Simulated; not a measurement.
MgSe, a sheet with vacuum:

```
Mg Se
1.0
     4.36507    0.00000    0.00000
    -2.18253    3.78026    0.00000
     0.00000    0.00000   31.41250
Mg Se
2 2
Direct
  0.33333 0.66667 0.25241
  0.66667 0.33333 0.32061
  0.66667 0.33333 0.23469
  0.33333 0.66667 0.33833
```

The cell was built by a generator and needn't be a form met in nature.

Base run:

| Item | Value |
| --- | --- |
| Program | unnamed code |
| Functional | PBE |
| Potentials or basis | all-electron LAPW, scalar-relativistic |
| Cutoff | 223 eV (chosen from the basis error) |
| Basis error allowed | 0.001 eV/atom |
| k mesh | 7 × 7 × 1 |
| Occupations | fermi-dirac, width 0.05 eV |
| Spin | no spin polarisation |

Its results: band gap on the k mesh 3.11 eV, indirect (least direct gap 3.31 eV); largest force 0.009 eV/Å.

Question: The run is repeated on the same cell with these changes: functional from PBE to PBEsol; basis error allowed from 0.001 eV/atom to 0.002 eV/atom. What comes out?

Answer: Band gap on the k mesh 3.03 eV, indirect (least direct gap 3.23 eV); largest force 0.122 eV/Å.

A k mesh can miss the band edges.

Wall time of the runs with 4 atoms in the input: PBEsol single point, 14 s; PBE single point, 15 s. They ran on 4 threads of Intel Xeon at 2.5 GHz (Skylake/Cascade Lake). This isn't a like-for-like benchmark. The hosts were shared, so the times are rough. The program was a development build.
